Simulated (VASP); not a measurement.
TlGa:

```
CELL_PARAMETERS angstrom
0.00000 3.02488 3.02488
3.02488 0.00000 3.02488
3.02488 3.02488 0.00000
ATOMIC_POSITIONS crystal
Tl 0.00000 0.00000 0.00000
Ga 0.50000 0.50000 0.50000
```

The cell was built by a generator and needn't be a form met in nature.

Base run:

| Item | Value |
| --- | --- |
| Program | VASP 6.6.1 |
| Functional | PBE |
| Potentials or basis | VASP PAW PBE potentials, release 64 (Tl_d, Ga_d) |
| Cutoff | 520 eV |
| k mesh | 8 × 8 × 8 |
| Occupations | fermi-dirac, width 0.05 eV |
| Spin | no spin polarisation |

Its results: band gap on the k mesh none (metal or under the smearing width); pressure -0.7 GPa.

The run is repeated on the same cell with these changes: functional from PBE to r2SCAN; further incar settings from ALGO = Normal; EDIFF = 1e-07; NBANDS = 20 to ALGO = Normal; EDIFF = 1e-06. What comes out?

Band gap on the k mesh none (metal or under the smearing width); pressure -2.5 GPa.

Caveats: the PAW data sets were made with another functional, which shifts forces and pressure a little (some runs).

Not every run made on this cell is shown here.

Wall-clock times with 2 atoms in the input: PBE single point, 11 s on one MPI rank of Intel Xeon 6975P-C (Granite Rapids); r2SCAN single point, 63 s on one MPI rank of Intel Xeon Platinum 8375C (Ice Lake). The times give a sense of scale, and aren't a controlled comparison. The hosts were shared, so the times are rough.
